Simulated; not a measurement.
fluorite-structured EuCl2

The computed numbers are results of PBE+U (U_eff = 6 eV on Eu 4f), scalar-relativistic (collinear spin) in a plane-wave PAW code at 420 eV, Γ-centred 6×6×6 mesh, 0.05 eV Gaussian smearing. The datasets are the program's generated set soft_2.

```
Eu Cl
1.0
     0.00000    3.51061    3.51061
     3.51061    0.00000    3.51061
     3.51061    3.51061    0.00000
Eu Cl
1 2
Direct
  0.00000 0.00000 0.00000
  0.25000 0.25000 0.25000
  0.75000 0.75000 0.75000
```

The structure was built from a prototype; whether the compound forms in it isn't claimed.

| Quantity | Value |
| --- | --- |
| Space group | Fm-3m (No. 225) |
| Volume | 28.84 Å³/atom |
| Band gap | 3.84 eV |
| Smallest direct gap | 3.86 eV (over both spins) |
| Magnetic state | ferromagnetic |
| Site spin moments | Eu 6.90 μB |
| Spin moment of the cell | 7.00 μB |
| Bader charges | Eu 1.58; Cl -0.79 e |
| f electrons (orthogonalised atomic orbitals) | Eu 7.01 |
| Pressure derivative B0′ | 4.5 |
| Elastically stable | yes |

(1) Estimate the bulk modulus (Birch–Murnaghan) at this level of theory (PBE+U).

Answer:

(1) 35 GPa.

Formal charges Eu²⁺, Cl⁻ leave Eu²⁺ with an open 4f⁷ shell. A part-filled shell gives a gap only if something splits it: here on each such atom exchange fills one spin channel and leaves the other empty, so the half-filled shell acts almost as a closed one, and the gap is 3.84 eV.

Bader charges against formal ones: Eu +1.58 (+2), Cl −0.79 (−1). The cations give up 79 % of the formal charge; Bader charges stay under formal ones because the anions' density reaches into the cations' basins.

Spin–orbit coupling, which matters for such heavy elements, is left out. The run wasn't fully tested for a lower electronic state. Site moments are of spin, integrated over atomic spheres.

Timing: 9 of the runs behind this (inputs of 3 atoms) took 4.7 to 43 s of wall time each (median 5.5 s), on 2 threads of Intel Xeon Platinum 8259CL (Skylake/Cascade Lake). Of these: PBE+U single point (7 runs), 4.7 to 6.1 s each; PBE+U elastic-constant run, 43 s. Launch command: `dft run input.yaml --threads 2 --pin off --max-ram 2662MiB --backend cpu --events-out ev --progress --plain --runs-dir out`. This isn't a like-for-like benchmark. The hosts were shared, so the times are rough. The program was a development build.
